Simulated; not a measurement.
## AlGaAs2 (zincblende [001] superlattice): band gap by G0W0 on PBEsol

Aim: the quasiparticle gap of AlGaAs2 (zincblende [001] superlattice), starting from PBEsol.

Main program and level: unnamed code; PBEsol, then G0W0 on it, plane waves, PAW.

### 1. Set-up

The cell holds 12 atoms: 3 Ga, 6 As and 3 Al. Its edges and angles: a = 4.000 Å, b = 4.000 Å, c = 16.972 Å, α = 90.0°, β = 90.0°, γ = 90.0°. It derives from GaAs. Regions: GaAs, 6 atoms (3 Ga and 3 As); AlAs, 6 atoms (3 Al and 3 As). The structure's axis is c.

The start is a generated structure, not a measured one. The default PAW set here is soft_1. Its files were made with PBE; for other functionals the partial waves and projectors stay those of PBE.

### 2. Relaxing the structure

The structure is relaxed first.

This step: DFT, PBEsol, plane waves, PAW.

input.yaml

```yaml
crystal:
  lattice:
    - [4.0002798379, 0.0, 0.0]
    - [0.0, 4.0002798379, 0.0]
    - [0.0, 0.0, 16.971756683]
  atoms:
    - { symbol: Ga, position: [0.0, 0.0, 0.0417189594] }
    - { symbol: As, position: [0.5, 0.0, 0.1249477072] }
    - { symbol: Ga, position: [0.5, 0.5, 0.2081764551] }
    - { symbol: As, position: [0.0, 0.5, 0.2914052029] }
    - { symbol: Ga, position: [0.0, 0.0, 0.3746339507] }
    - { symbol: As, position: [0.5, 0.0, 0.4578626985] }
    - { symbol: Al, position: [0.5, 0.5, 0.5410914463] }
    - { symbol: As, position: [0.0, 0.5, 0.6245293652] }
    - { symbol: Al, position: [0.0, 0.0, 0.707967284] }
    - { symbol: As, position: [0.5, 0.0, 0.7914052029] }
    - { symbol: Al, position: [0.5, 0.5, 0.8748431217] }
    - { symbol: As, position: [0.0, 0.5, 0.9582810406] }
kpoints:
  mp_grid: { grid: [6, 6, 2] }
hamiltonian:
  xc: pbesol
  pseudopotentials: { kind: paw, paw: { folder: "./paw" } }
scf:
  occupations: { method: fermi_dirac, width: 0.02 }
relax:
  f_tol: 0.015
  max_steps: 100
  cell: {}
output:
  write_density: true
  write_potential: true
  elf: true
  volumetric_format: npy
```

The run is started by

```
$ dft run input.yaml --threads 3 --pin off --max-ram 92160MiB --backend cuda --events-out ev --progress --plain --runs-dir out --devices 1 --max-vram 13GiB
```

Numbers of over 12 decimals in the logs are rounded to 6 here.

What it wrote:

```text
Warning: <dir> the record states the generating functional pbe (its physics header spells it `PBE`), which answers neither for hamiltonian.xc's functional nor for the pbesol family's — results may be inconsistent (PPs are generated against a specific XC)
Warning: <dir> the record states the generating functional pbe (its physics header spells it `PBE`), which answers neither for hamiltonian.xc's functional nor for the pbesol family's — results may be inconsistent (PPs are generated against a specific XC)
Warning: <dir> the record states the generating functional pbe (its physics header spells it `PBE`), which answers neither for hamiltonian.xc's functional nor for the pbesol family's — results may be inconsistent (PPs are generated against a specific XC)
GPUs: using 1 of 1 available (devices: 1).
Engine: dft, x86_64-unknown-linux-gnu
Pseudopotentials: kind: paw
Pseudopotential: Ga, paw, valence charge 13, recommended cutoff 420 eV (normal), <dir>
Pseudopotential: As, paw, valence charge 15, recommended cutoff 420 eV (normal), <dir>
Pseudopotential: Al, paw, valence charge 3, recommended cutoff 420 eV (normal), <dir>
Functional definition: PBEsol
  exchange = pbesol_x
  correlation = pbesol_c
device memory: the entry about to start is reckoned to put 4.9 GiB on a device that reports 71.6 GiB free (of which the cap on the GPU budget leaves the run 13.0 GiB)
GPU FFT provider: cuFFT
GPU libraries: cuBLAS 13.8.2, cuFFT 12.4.0, cuSOLVER 12.3.4
Crystal: 12 atoms, lattice volume = 271.586 Å³
Basis set: ecut = 420 eV, 5297 PW (Γ), exchange–correlation on 54×54×240 points (8 copies of the dense FFT grid, shifted against one another)
Bands: 83, of which v1, the nominal top of the filled ones, is band 69 counted from 1 (68 counted from 0)
Symmetry: 4 space group operations
Space group: Pmm2 (ITA 25), of the structure as read, at distance tolerance 6.5e-5 Å
k-points: 32 of 72
Non-local potential: Ga, projectors of the file, l = 0: 2, l = 1: 2, l = 2: 3, l = 3: 1
Non-local potential: As, projectors of the file, l = 0: 2, l = 1: 2, l = 2: 3, l = 3: 1
Non-local potential: Al, projectors of the file, l = 0: 2, l = 1: 2, l = 2: 1
PAW form: soft (Blöchl's): semilocal exchange-correlation on the pseudo side does not see the compensation charge
PAW frozen core: Ga, regenerated for the run's functional, and the local potential with it (the file was generated under x = pbe(κ = 0.804, μ = 0.219515), c = pbe(β = 0.066725))
PAW frozen core: As, regenerated for the run's functional, and the local potential with it (the file was generated under x = pbe(κ = 0.804, μ = 0.219515), c = pbe(β = 0.066725))
PAW frozen core: Al, regenerated for the run's functional, and the local potential with it (the file was generated under x = pbe(κ = 0.804, μ = 0.219515), c = pbe(β = 0.066725))
PAW one-centre angular grid: Ga, 590 points (default); XC on 64 Gauss nodes
PAW one-centre angular grid: As, 590 points (default); XC on 64 Gauss nodes
PAW one-centre angular grid: Al, 110 points (default); XC on 64 Gauss nodes
Initial density: superposition of atomic densities (chi_scale 0.1, normalization cell, long waves kept (reshape's long-wave potential 0.43 eV rms))
Initial wavefunctions: pseudopotential atomic-orbital guess
GPU buffer pool allocated for 87480 grid points (all kernels)
GPU transforms: local potential and band sums: pruned to the plane-wave sphere, on 27×27×120
Functional: x = pbesol(κ = 0.804, μ = 0.123457), c = pbesol(β = 0.046)
SCF iter   1: F=—  HF=-41686.917429 eV  |F-HF|=—  |Δ(HF+E_count)|=         —  Δρ=4.17e-2  dr2=4.29e0  ethr=3.10e-3  ⟨swp⟩=6.1  Hψ=9641  notcnv=0  defer=12
preconditioner: auto → Resta (q_TF=auto, 2.437 Å⁻¹)  ε∞=3.4  [insulator: Δε(μ)=1.159 eV  Ē_g=12.844 eV  σ=0.020 eV  W_gap=1.00  n_scr=76 (ndim 8)  ℏωp=19.9 eV  f_vac=0.000  D(μ)=0.00/eV (n_scr^D=0)  ε∞_Penn≈3.4]
SCF iter   2: F=—  HF=-41686.216301 eV  |F-HF|=—  |Δ(HF+E_count)|=   7.01e-1  Δρ=2.26e-2  dr2=1.14e0  ethr=3.10e-3  ⟨swp⟩=2.0  Hψ=3260  notcnv=0  defer=257
SCF iter   3: F=—  HF=-41685.988225 eV  |F-HF|=—  |Δ(HF+E_count)|=   2.28e-1  Δρ=6.90e-3  dr2=6.17e-1  ethr=8.29e-4  ⟨swp⟩=3.7  Hψ=3958  notcnv=0  defer=261
SCF iter   4: F=—  HF=-41685.900813 eV  |F-HF|=—  |Δ(HF+E_count)|=   8.74e-2  Δρ=1.91e-3  dr2=9.98e-3  ethr=4.47e-4  ⟨swp⟩=2.3  Hψ=4112  notcnv=0  defer=259
SCF iter   5: F=—  HF=-41685.906082 eV  |F-HF|=—  |Δ(HF+E_count)|=   5.27e-3  Δρ=5.42e-4  dr2=1.09e-3  ethr=7.23e-6  ⟨swp⟩=2.0  Hψ=4857  notcnv=0  defer=259
SCF iter   6: F=—  HF=-41685.905653 eV  |F-HF|=—  |Δ(HF+E_count)|=   4.29e-4  Δρ=1.93e-4  dr2=1.63e-4  ethr=7.91e-7  ⟨swp⟩=2.0  Hψ=4677  notcnv=0  defer=259
SCF iter   7: F=—  HF=-41685.905459 eV  |F-HF|=—  |Δ(HF+E_count)|=   1.94e-4  Δρ=1.24e-4  dr2=4.65e-5  ethr=1.18e-7  ⟨swp⟩=2.0  Hψ=4605  notcnv=0  defer=259
SCF iter   8: F=—  HF=-41685.905931 eV  |F-HF|=—  |Δ(HF+E_count)|=   4.72e-4  Δρ=3.77e-5  dr2=3.93e-6  ethr=3.37e-8  ⟨swp⟩=2.0  Hψ=4654  notcnv=0  defer=259
SCF iter   9: F=—  HF=-41685.905934 eV  |F-HF|=—  |Δ(HF+E_count)|=   2.93e-6  Δρ=6.87e-6  dr2=2.00e-7  ethr=2.85e-9  ⟨swp⟩=2.0  Hψ=3436  notcnv=0  defer=259
SCF iter  10: F=-41685.905934 eV  HF=-41685.905935 eV  |F-HF|=4.04e-8  |Δ(HF+E_count)|=   1.22e-7  Δρ=2.93e-6  dr2=3.08e-8  ethr=7.25e-11  ⟨swp⟩=8.1  Hψ=19695  notcnv=0
SCF 1 converged in 10 iterations: F = -41685.905934 eV  dr2 = 3.08e-8
  greatest PAW one-centre occupation: 0.999 electrons in one spin orbital (limit 2), on the As atom at site 3 (counted from 0), in its partial waves of l = 2
relax step   1: F+E_penalty+E_count = -41685.90593448 eV  Δ(F+E_penalty+E_count) = +0.000e0 eV  max|allowed force component| = 3.213e-2 eV/Å  Δτ_max = 0.0000 Å  P = +0.383 GPa  Ω = 271.586 Å³  (10 SCF iters, dr2 threshold 1.00e-7 eV, accepted)
[...]
relax step   2: F+E_penalty+E_count = -41685.90799694 eV  Δ(F+E_penalty+E_count) = -2.062e-3 eV  max|allowed force component| = 6.050e-3 eV/Å  Δτ_max = 0.0085 Å  P = +0.027 GPa  Ω = 272.922 Å³  energy of the carried Pulay correction = -1.990e-4 eV  (5 SCF iters, dr2 threshold 5.06e-7 eV, accepted)
[...]
relax step   3: F+E_penalty+E_count = -41685.90804853 eV  Δ(F+E_penalty+E_count) = -5.159e-5 eV  max|allowed force component| = 1.626e-3 eV/Å  Δτ_max = 0.0024 Å  P = -0.005 GPa  Ω = 273.050 Å³  energy of the carried Pulay correction = -2.180e-4 eV  (5 SCF iters, dr2 threshold 1.19e-8 eV, accepted)
[...]
relax step   4: F+E_penalty+E_count = -41685.90829554 eV  Δ(F+E_penalty+E_count) = -2.470e-4 eV  max|allowed force component| = 1.622e-3 eV/Å  Δτ_max = 0.0000 Å  P = -0.004 GPa  Ω = 273.050 Å³  stress off target by 6.26e-3 GPa  SCF on the basis re-selected at this cell (its energy is not comparable with the rows above)  (5 SCF iters)
basis re-selected at this cell: Δ(F+E_penalty+E_count) = -2.470e-4 eV, ΔP = +0.000 GPa vs the last step (what re-selecting the basis moved, of the pressure what is left beyond the Pulay correction that the steps carried, after the strain that the cell walked since its last selection, with what the two solves' SCF thresholds leave and, on support functions, any second-order correction that the steps lacked; it is no m [...]
SCF converged after 5 iterations
Free energy (F): -41685.908296 eV
Harris-Foulkes:  -41685.908296 eV  (|F-HF|=5.82e-10)
Internal energy: -41685.908296 eV  (E = F + TS)
E sigma→0 (E₀):  -41685.908296 eV
Fermi energy:    7.404311 eV
--- Per-component energies (eV) ---
  E_band       = -1817.795153
  E_kinetic    = 991.451906
  E_local      = -22223.398143  (includes V_loc(G=0)·N_el)
  E_nonlocal   = -2597.474622
  E_hartree    = 12311.258877
  E_xc         = -720.560878
  E_vxc        = -698.662639  (∫ρ·V_xc dr)
  E_paw        = -19053.914682  (= ΣΔE_a)
  E_vpaw       = -1912.229013  (= ΣTr[D̂ρ^β])
  E_aug_tail   = -0.000813  (compensation charges beyond the density's cutoff)
  E_ewald      = -10401.714877
  E_core_change = 8.444936  (= ΣΔE_core)
  E_smearing   = -0.000000  (= −TS)
  E_closure    = 0.000000  (closes the sum)
  Σ components = -41685.908296   (vs F -41685.908296, Δ=0.00e0)
--- Forces (eV/Å), atoms counted from 1 ---
  atom   1  Ga     0.00000000     0.00000000     0.00028952
  atom   2  As     0.00000000     0.00000000    -0.00028743
  atom   3  Ga     0.00000000     0.00000000    -0.00015060
  atom   4  As     0.00000000     0.00000000    -0.00004248
  atom   5  Ga     0.00000000     0.00000000    -0.00042399
  atom   6  As     0.00000000     0.00000000    -0.00099708
  atom   7  Al     0.00000000     0.00000000    -0.00055224
  atom   8  As     0.00000000     0.00000000     0.00013712
  atom   9  Al     0.00000000     0.00000000    -0.00002015
  atom  10  As     0.00000000     0.00000000    -0.00025509
  atom  11  Al     0.00000000     0.00000000     0.00068079
  atom  12  As     0.00000000     0.00000000     0.00162181
  max |Σ_I F_I| component: 2.02e-7 eV/Å
--- Stress (GPa, compression-positive) ---
       -0.002646       0.000000       0.000000
        0.000000      -0.003998       0.000000
        0.000000       0.000000      -0.006258
  P = ⅓ Tr σ = -0.0043 GPa (-0.043 kbar)
--- Band table (eV; the first three rows and the last of 32) ---
  k-point 0: bands = [... 65 lower, 5.9417, 6.8498, 6.8606, 6.8607, 7.9287, 8.1208, 8.4934, 8.5858, ... 10 higher]
  k-point 1: bands = [... 65 lower, 6.4145, 6.4146, 6.6830, 6.6831, 8.0884, 8.4110, 8.7071, 8.8173, ... 10 higher]
  k-point 2: bands = [... 65 lower, 6.0369, 6.1139, 6.3115, 6.7711, 8.5475, 8.9477, 9.0519, 9.0909, ... 10 higher]
  k-point 31: bands = [... 65 lower, 4.2099, 4.2100, 4.2355, 4.2355, 8.5460, 8.5460, 8.8660, 8.8660, ... 10 higher]
--- Relaxed structure (3 steps of the walk, 3 accepted, 1 SCFs on fresh bases) ---
  F+E_penalty+E_count = -41685.90829554 eV   max|allowed force component| = 1.622e-3 eV/Å   (the final SCF, on the basis selected at the relaxed cell)
  cell:  # Å, volume = 273.0497 Å³
    - [4.011939, 0.0, 0.0]
    - [0.0, 4.011983, 0.0]
    - [0.0, 0.0, 16.963999]
  atoms:
    - { symbol: Ga, position: [0.0, 0.0, 0.041883] }
    - { symbol: As, position: [0.5, 0.0, 0.125003] }
    - { symbol: Ga, position: [0.5, 0.5, 0.208075] }
    - { symbol: As, position: [0.0, 0.5, 0.291146] }
    - { symbol: Ga, position: [0.0, 0.0, 0.374262] }
    - { symbol: As, position: [0.5, 0.0, 0.457657] }
    - { symbol: Al, position: [0.5, 0.5, 0.540954] }
    - { symbol: As, position: [0.0, 0.5, 0.624493] }
    - { symbol: Al, position: [0.0, 0.0, 0.708071] }
    - { symbol: As, position: [0.5, 0.0, 0.791650] }
    - { symbol: Al, position: [0.5, 0.5, 0.875187] }
    - { symbol: As, position: [0.0, 0.5, 0.958483] }
```

It took 31 s on 1 × NVIDIA H100 80GB HBM3 (shared by 6 runs) with 3 threads of AMD EPYC 7R13 (Zen 3), shared host; peak memory 1 GiB; 18 s of CPU time.

The steps of the relaxation:

```
step  energy less that of the first step (eV)  largest force component (eV/Å)  pressure (GPa)  volume (Å³)
   1                                   0.0000                          0.0321            0.38       271.59
   2                                  -0.0021                          0.0060            0.03       272.92
   3                                  -0.0021                          0.0016            0.00       273.05
  4*                                  -0.0024                          0.0016            0.00       273.05
```

Relaxation steps marked * repeat the geometry before them on a plane-wave basis chosen anew for their cell, so energy and pressure can jump there.

Forces are held to the 4 operations that the run works with; a distortion that breaks them can't arise in this run.

```
     cell as run  before   after  change
           a (Å)   4.000   4.012  +0.3 %
           b (Å)   4.000   4.012  +0.3 %
           c (Å)  16.972  16.964  -0.0 %
volume (Å³/atom)   22.63   22.75  +0.5 %
```

The program's warnings for this run: band table not solved further; pseudo functional mismatch.

(Continued in part 2 of 3.)

[Paths, hosts, dates, memory and timing lines, banners, echoed tables and standing remarks are left out of the program output.]

[Logs are printed without paths, hosts, clocks, repeated set-up lines and the standing remarks that a program may print on its own settings, such as how far it seeks lower states.]

[Runs of the session that timed out or met a known fault of the program may be left out.]

[Cells called generated may have been cut or substituted from an entry of the Crystallography Open Database or the Materials Project.]

[Hosts, paths, dates, database ids (printed as entryN), source tags and the programs' standing remarks are cut or masked in the printed files.]

[Where an RPA ε∞ is given, it is that of the G0W0 mesh and is not shown converged in it. Names of k-points follow the symmetry that the program found, which can be lower than the space group named. Band edges on a path are those of the sampled points; other points can move an edge, and change direct to indirect where valleys lie close.]

[Hybrid gaps are those of their k-mesh and are not shown converged in it.]
